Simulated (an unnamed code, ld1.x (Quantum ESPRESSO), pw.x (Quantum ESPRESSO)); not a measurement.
What a changed setting does to a pw.x run (fcc Ra)

Potential: PAW, ld1.x (Quantum ESPRESSO) 7.5, PBEsol; core [Xe] 4f14 5d10, reference 6s2 6p6 6d1 7s1 7p0; waves: 6s (bound): rcut 2.35, rcutus 2.75 bohr; 7s (bound): rcut 2.35, rcutus 2.75 bohr; 6p (bound): rcut 2.70, rcutus 2.90 bohr; 7p (bound, empty): rcut 2.70, rcutus 2.90 bohr; 6d (bound): rcut 3.55, rcutus 4.50 bohr; 6d channel at 2.45 Ry: rcut 3.55, rcutus 4.50 bohr; local part: all-electron potential smoothed inside 2.15 bohr (lloc = -1); core correction: Bessel-smoothed model core, default radius (core density twice the valence density); augmentation: GAUSS, radius 2.55 bohr.

The reference run (k-mesh 9³, cutoffs 40/320 Ry, Fermi–Dirac 0.01 Ry, mixing_beta 0.4, conv_thr 1e-9, no spin) gives -0.36 GPa at 68.232 Å³/atom, where all-electron LAPW gives -0.33 GPa. This run, with its own iteration cap, changes conv_thr to 1e-18, a wrong or extreme entry chosen on purpose.

```
&control
  calculation='scf', prefix='x', pseudo_dir='./', outdir='./tmp', tstress=.true., disk_io='none'
/
&system
  ibrav=0, nat=1, ntyp=1, ecutwfc=40, ecutrho=320, nbnd=12,
  occupations='smearing', smearing='fd', degauss=0.01
/
&electrons
  conv_thr=1e-18, mixing_beta=0.4, electron_maxstep=70
/
ATOMIC_SPECIES
Ra 1.0 Ra.UPF
CELL_PARAMETERS angstrom
  0.00000000 3.24329188 3.24329188
  3.24329188 0.00000000 3.24329188
  3.24329188 3.24329188 0.00000000
ATOMIC_POSITIONS crystal
Ra 0.0000 0.0000 0.0000
K_POINTS automatic
9 9 9 0 0 0
```

```bash
pw.x < Ra.scf.in > Ra.scf.out
```

**Question.** How does the run end?

**Answer.** It does not reach self-consistency within its iteration cap.

```
Message from routine setup:
     using ibrav=0 with symmetry is DISCOURAGED, use correct ibrav instead
     lattice parameter (alat)  =       8.6676  a.u.
     unit-cell volume          =     460.4524 (a.u.)^3
     number of electrons       =        10.00
     number of Kohn-Sham states=           12
     kinetic-energy cutoff     =      40.0000  Ry
     charge density cutoff     =     320.0000  Ry
     scf convergence threshold =      1.0E-18
     Exchange-correlation= SLA  PW   PSX  PSC
     number of k points=    35  Fermi-Dirac smearing, width (Ry)=  0.0100
     iteration #  1     ecut=    40.00 Ry     beta= 0.40
     total energy              =    -898.36082035 Ry
     estimated scf accuracy    <       0.01261118 Ry
     iteration #  2     ecut=    40.00 Ry     beta= 0.40
     total energy              =    -898.36029082 Ry
     estimated scf accuracy    <       0.00247584 Ry
     iteration #  3     ecut=    40.00 Ry     beta= 0.40
     total energy              =    -898.36114041 Ry
     estimated scf accuracy    <       0.00036544 Ry
     iteration #  4     ecut=    40.00 Ry     beta= 0.40
     total energy              =    -898.36137285 Ry
     estimated scf accuracy    <       0.00049928 Ry
     iteration #  5     ecut=    40.00 Ry     beta= 0.40
     total energy              =    -898.36191510 Ry
     estimated scf accuracy    <       0.00118121 Ry
     iteration #  6     ecut=    40.00 Ry     beta= 0.40
     total energy              =    -898.36114405 Ry
     estimated scf accuracy    <       0.00340579 Ry
     [... 58 iterations left out ...]
     iteration # 65     ecut=    40.00 Ry     beta= 0.40
     total energy              =    -898.36119277 Ry
     estimated scf accuracy    <          8.5E-17 Ry
     iteration # 66     ecut=    40.00 Ry     beta= 0.40
     total energy              =    -898.36119277 Ry
     estimated scf accuracy    <          8.7E-17 Ry
     iteration # 67     ecut=    40.00 Ry     beta= 0.40
     total energy              =    -898.36119277 Ry
     estimated scf accuracy    <          4.9E-17 Ry
     iteration # 68     ecut=    40.00 Ry     beta= 0.40
     total energy              =    -898.36119277 Ry
     estimated scf accuracy    <          9.9E-17 Ry
     iteration # 69     ecut=    40.00 Ry     beta= 0.40
     total energy              =    -898.36119277 Ry
     estimated scf accuracy    <          2.7E-17 Ry
     iteration # 70     ecut=    40.00 Ry     beta= 0.40
     total energy              =    -898.36119277 Ry
     estimated scf accuracy    <          4.1E-18 Ry
     convergence NOT achieved after  70 iterations: stopping
     Message from routine punch:
     Nothing written, as per user request (disk_io='none')
```

The run took about 2.1 min on one core of a shared host (Neoverse-V1, 64 threads, 503 GiB, load 20).
